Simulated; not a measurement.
## What a trial cell of SiGe₂ relaxes into

Theory: DFT PBE, scalar-relativistic, plane waves, PAW. Cutoff 420 eV, Γ-centred k mesh, Gaussian smearing, no spin polarisation in the final step.

The start puts SiGe₂ on the Fe2P structure type (P-62m, No. 189), with Si in place of P, Ge in place of Fe, at a guessed volume.

```
CELL_PARAMETERS angstrom
6.36512 0.00000 0.00000
-3.18256 5.51235 0.00000
0.00000 0.00000 3.72246
ATOMIC_POSITIONS crystal
Si 0.33333 0.66667 0.00000
Si 0.66667 0.33333 0.00000
Si 0.00000 0.00000 0.50000
Ge 0.25600 0.00000 0.00000
Ge 0.74399 0.74399 0.00000
Ge 0.00000 0.25600 0.00000
Ge 0.58901 0.00000 0.50000
Ge 0.41099 0.41099 0.50000
Ge 0.00000 0.58901 0.50000
```

Cell and atoms relax at zero pressure; the relaxation can't lower the symmetry of the start. After a coarse first stage the cell is made exact in the group found at 0.06 Å.

Formation energies are uncorrected and refer to the elements' standard structures at the same level.

Q: What does it relax into?

A: It keeps P-62m (No. 189). The result has the Fe2P structure. Conventional cell: a = 7.155 Å, c = 3.720 Å. Si on Wyckoff site c (2 atoms of the primitive cell) is coordinated by 3 Ge at 2.64 Å and 6 Ge at 2.85 Å; around Si on Wyckoff site b (1 atom of the primitive cell) lie 6 Ge at 2.68 Å and 3 Ge at 2.96 Å; Ge on Wyckoff site f (3 atoms of the primitive cell) has 4 Si at 2.64–2.68 Å, 2 Ge at 2.93 Å and 6 Ge at 3.20–3.35 Å (next Ge at 3.72 Å); Ge on Wyckoff site g (3 atoms of the primitive cell) is coordinated by 5 Si at 2.85–2.96 Å, 2 Ge at 2.93 Å and 4 Ge at 3.20 Å.

```
Si Ge
1.0
     7.15485    0.00000    0.00000
    -3.57742    6.19628    0.00000
     0.00000    0.00000    3.72024
Si Ge
3 6
Cartesian
  0.0000 4.1309 0.0000
  3.5774 2.0654 0.0000
  0.0000 0.0000 1.8601
  1.9317 0.0000 0.0000
  2.6116 4.5234 0.0000
  -0.9659 1.6729 0.0000
  4.1900 0.0000 1.8601
  1.4824 2.5676 1.8601
  -2.0950 3.6286 1.8601
```

Q: What are its volume, energy, density and gap?

A: The volume per atom is 18.33 Å³, the density is 5.24 g/cm³ and the energy over the elements is 0.40 eV/atom. The gap on the 6×6×10 mesh is 0 eV (a metal).

The final run used a 6×6×10 mesh on its 9-atom cell and 0.10 eV smearing. The k mesh leaves about 4 meV/atom of noise in metals. A structure relaxed within its symmetry needn't be a true minimum.

Cost: 3 runs of about 4.2 core-minutes in all, on Intel Xeon 6975P-C (Granite Rapids) (shared hosts).